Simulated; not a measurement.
Input and command of a calculation (plane waves; scalar-relativistic PAW potentials unless the input names others):

```yaml
crystal:
  lattice:
    - [1.7979861556, 1.0380677909, 6.0634836058]
    - [-1.7979861556, 1.0380677909, 6.0634836058]
    - [0.0, -2.0761355818, 6.0634836058]
  atoms:
    - { symbol: Ga, position: [-0.0169302777, -0.0169302777, -0.0169302777] }
    - { symbol: Ga, position: [0.5136911687, 0.5136911687, 0.5136911687] }
    - { symbol: As, position: [0.3778033366, 0.3778033366, 0.3778033366] }
    - { symbol: "N", position: [0.8754357725, 0.8754357725, 0.8754357725] }
basis:
  ecutwfc: 420
kpoints:
  mp_grid: { grid: [12, 12, 12] }
hamiltonian:
  xc: pbesol
  hubbard: { sites: [{ species: As, l: p, u_eff: 40.0 }] }
scf:
  occupations: { method: fermi_dirac, width: 0.15 }
  max_iter: 50
output:
  forces: true
  eigenvalues: true
  stress: true
relax:
  adjacent_minimum: "off"
  f_tol: 0.001
  max_steps: 60
  cell: { stress_tol: 0.01, fix: [volume] }
```

```bash
dft run input.yaml --threads 2 --pin off --max-ram 7168MiB --backend cpu --events-out ev --progress --plain --runs-dir out
```

Abridged log:
```
The last accepted step is kept in <dir> (removed where the run ends without a failure and the disk answers)
Ga: projections on atomic orbitals take those of the free atom [Ar] 3d10 4s2 4p1, of charge +0.00 (hamiltonian.pseudopotentials.projection_atoms); the dataset's partial waves leave at most 1.1e-6 of an orbital's norm unspanned inside its sphere
As: projections on atomic orbitals take those of the free atom [Ar] 3d10 4s2 4p3, of charge +0.00 (hamiltonian.pseudopotentials.projection_atoms); the dataset's partial waves leave at most 1.7e-6 of an orbital's norm unspanned inside its sphere
N: projections on atomic orbitals take those of the free atom [He] 2s2 2p3, of charge +0.00 (hamiltonian.pseudopotentials.projection_atoms); the dataset's partial waves leave at most 9.3e-9 of an orbital's norm unspanned inside its sphere
band count auto-derived: 29 (N_el = 46.0; filled up to band 23; 28 by the electrons, moments and atoms)
Pseudopotentials: kind: paw
Pseudopotential: Ga, paw, valence charge 13, recommended cutoff 420 eV (normal)
Pseudopotential: As, paw, valence charge 15, recommended cutoff 420 eV (normal)
Pseudopotential: N, paw, valence charge 5, recommended cutoff 420 eV (normal)
Functional definition: PBEsol
Crystal: 4 atoms, lattice volume = 67.902 Å³
Basis set: ecut = 420 eV, 1305 PW (Γ), FFT grids on a1−a3, a2−a3, a3, exchange–correlation on 50×50×90 points (8 copies of the dense FFT grid, shifted against one another)
Bands: 29, of which v1, the nominal top of the filled ones, is band 23 counted from 1 (22 counted from 0)
Symmetry: 6 space group operations
Space group: R3m (ITA 160), of the structure as read, at distance tolerance 4.1e-5 Å
k-points: 189 of 1728 (time reversal used)
Initial density: superposition of atomic densities (chi_scale 0.1, normalization cell, long waves of neutral atoms under a Hubbard term (reshape's long-wave potential 0.27 eV rms, cloud 1.93 Å wide))
Initial wavefunctions: pseudopotential atomic-orbital guess
Functional: x = pbesol(κ = 0.804, μ = 0.12345679), c = pbesol(β = 0.046)
SCF iter   1: F=—  HF=-12648.814030 eV  |F-HF|=—  |Δ(HF+E_count)|=         —  Δρ=5.10e-2  dr2=1.87e0  ethr=3.10e-3  ⟨swp⟩=5.2  Hψ=23905  notcnv=0
SCF iter   2: F=—  HF=-12650.747612 eV  |F-HF|=—  |Δ(HF+E_count)|=    1.93e0  Δρ=4.41e-2  dr2=2.64e0  ethr=3.10e-3  ⟨swp⟩=2.0  Hψ=8415  notcnv=0
SCF iter   3: F=—  HF=-12654.445629 eV  |F-HF|=—  |Δ(HF+E_count)|=    3.70e0  Δρ=4.68e-2  dr2=4.18e0  ethr=3.10e-3  ⟨swp⟩=3.4  Hψ=8927  notcnv=0  defer=100
SCF iter   4: F=—  HF=-12655.554036 eV  |F-HF|=—  |Δ(HF+E_count)|=    1.11e0  Δρ=4.07e-2  dr2=3.02e0  ethr=3.10e-3  ⟨swp⟩=2.7  Hψ=8245  notcnv=0  defer=62
SCF iter   5: F=—  HF=-12656.312396 eV  |F-HF|=—  |Δ(HF+E_count)|=   7.58e-1  Δρ=4.14e-2  dr2=2.11e0  ethr=3.10e-3  ⟨swp⟩=3.0  Hψ=8414  notcnv=0  defer=60
SCF iter   6: F=—  HF=-12655.001635 eV  |F-HF|=—  |Δ(HF+E_count)|=    1.31e0  Δρ=2.74e-2  dr2=7.07e-1  ethr=3.10e-3  ⟨swp⟩=3.6  Hψ=12450  notcnv=0  defer=70
SCF iter   7: F=—  HF=-12656.198544 eV  |F-HF|=—  |Δ(HF+E_count)|=    1.20e0  Δρ=1.22e-2  dr2=4.97e-1  ethr=1.54e-3  ⟨swp⟩=3.0  Hψ=12046  notcnv=0  defer=104
SCF iter   8: F=—  HF=-12656.071197 eV  |F-HF|=—  |Δ(HF+E_count)|=   1.27e-1  Δρ=1.09e-2  dr2=2.61e-1  ethr=1.08e-3  ⟨swp⟩=3.1  Hψ=12252  notcnv=0  defer=119
   ...
SCF iter   3: F=—  HF=-12656.248451 eV  |F-HF|=—  |Δ(HF+E_count)|=   2.11e-7  Δρ=2.05e-5  dr2=3.27e-7  ethr=2.72e-9  ⟨swp⟩=2.1  Hψ=8702  notcnv=0
SCF iter   4: F=—  HF=-12656.248451 eV  |F-HF|=—  |Δ(HF+E_count)|=   8.30e-8  Δρ=4.46e-6  dr2=1.42e-8  ethr=7.12e-10  ⟨swp⟩=2.0  Hψ=8660  notcnv=0
SCF iter   5: F=-12656.248451 eV  HF=-12656.248451 eV  |F-HF|=2.46e-9  |Δ(HF+E_count)|=   3.13e-9  Δρ=1.64e-6  dr2=1.32e-9  ethr=2.38e-11  ⟨swp⟩=4.0  Hψ=18347  notcnv=0
SCF 9 converged in 5 iterations: F = -12656.248451 eV  dr2 = 1.32e-9
relax step   9: F+E_penalty+E_count = -12656.24845070 eV  Δ(F+E_penalty+E_count) = -6.568e-6 eV  max|allowed force component| = 6.767e-4 eV/Å  Δτ_max = 0.0003 Å  P = -0.563 GPa  Ω = 67.902 Å³  energy of the carried Pulay correction = -1.616e-7 eV  fix = [volume]  reactions: volume -0.563 GPa (5 SCF iters, dr2 threshold 1.09e-8 eV, accepted)
SCF iter   1: F=—  HF=-12656.248457 eV  |F-HF|=—  |Δ(HF+E_count)|=         —  Δρ=2.10e-6  dr2=1.47e-9  ethr=7.90e-8  ⟨swp⟩=3.0  Hψ=34945  notcnv=0
SCF iter   2: F=—  HF=-12656.248457 eV  |F-HF|=—  |Δ(HF+E_count)|=   4.75e-7  Δρ=1.03e-6  dr2=3.27e-10  ethr=3.20e-12  ⟨swp⟩=3.0  Hψ=13500  notcnv=0
SCF iter   3: F=—  HF=-12656.248457 eV  |F-HF|=—  |Δ(HF+E_count)|=  1.46e-10  Δρ=6.00e-7  dr2=9.02e-11  ethr=1.00e-12  ⟨swp⟩=2.0  Hψ=8290  notcnv=0
SCF iter   4: F=—  HF=-12656.248457 eV  |F-HF|=—  |Δ(HF+E_count)|=  1.62e-10  Δρ=2.01e-7  dr2=2.46e-11  ethr=1.00e-12  ⟨swp⟩=1.0  Hψ=5483  notcnv=0
SCF iter   5: F=-12656.248457 eV  HF=-12656.248457 eV  |F-HF|=1.82e-12  |Δ(HF+E_count)|=  7.28e-12  Δρ=5.51e-8  dr2=1.26e-12  ethr=1.00e-12  ⟨swp⟩=4.7  Hψ=24544  notcnv=0
SCF 10 converged in 5 iterations: F = -12656.248457 eV  dr2 = 1.26e-12
SCF converged after 5 iterations
Free energy (F): -12656.248457 eV
Harris-Foulkes:  -12656.248457 eV  (|F-HF|=1.82e-12)
Internal energy: -12656.248159 eV  (E = F + TS)
E sigma→0 (E₀):  -12656.248308 eV
Entropy (-TS):   -0.000298 eV (-0.075 meV/atom)
Fermi energy:    5.986624 eV
--- Forces (eV/Å), atoms counted from 1 ---
  atom   1  Ga     0.00000000     0.00000000     0.00006642
  atom   2  Ga     0.00000000     0.00000000     0.00018025
  atom   3  As     0.00000000     0.00000000    -0.00068741
  atom   4  N      0.00000000     0.00000000     0.00044043
--- Stress (GPa, compression-positive) ---
       -0.562786       0.000000       0.000000
        0.000000      -0.562786       0.000000
        0.000000       0.000000      -0.562782
  P = ⅓ Tr σ = -0.5628 GPa (-5.628 kbar)
Occupation matrices written to <dir>
--- Relaxed structure (8 steps of the walk, 8 accepted, 2 SCFs on fresh bases) ---
  F+E_penalty+E_count = -12656.24845714 eV   max|allowed force component| = 6.873e-4 eV/Å   (the final SCF, on the basis selected at the relaxed cell)
  cell:  # Å, volume = 67.9025 Å³
    - [1.83320305, 1.05840027, 5.83275522]
    - [-1.83320305, 1.05840027, 5.83275522]
    - [0.0, -2.11680055, 5.83275522]
  atoms:
    - { symbol: Ga, position: [-0.01408379, -0.01408379, -0.01408379] }
    - { symbol: Ga, position: [0.51061209, 0.51061209, 0.51061209] }
    - { symbol: As, position: [0.37592121, 0.37592121, 0.37592121] }
    - { symbol: N, position: [0.87755048, 0.87755048, 0.87755048] }
```

Task: What is wrong with this input?

Result: The fault is an enormous or negative U (hamiltonian.hubbard: not typed → {"sites": [{"species": "As", "l": "p", "u_eff": 40.0}]}, the first being the value of the sound run). Setting it back cures it. The run converged all the same, with an energy at zero smearing 5.5 eV/atom above the reference's (the Hamiltonian itself differs), pressure -0.56 GPa, largest force 0.001 eV/Å, gap on the mesh 1.55 eV, so convergence alone doesn't show that an input is right. A reference run from the same start on usual settings converged, and the end of its own relaxation has pressure -1.79 GPa, largest force 0.001 eV/Å, no gap on the mesh (its cell was held, or driven to that pressure on purpose).

The run took 110 s on 2 threads of Intel(R) Xeon(R) 6975P-C (Granite Rapids) (shared host), peak memory 0.8 GiB.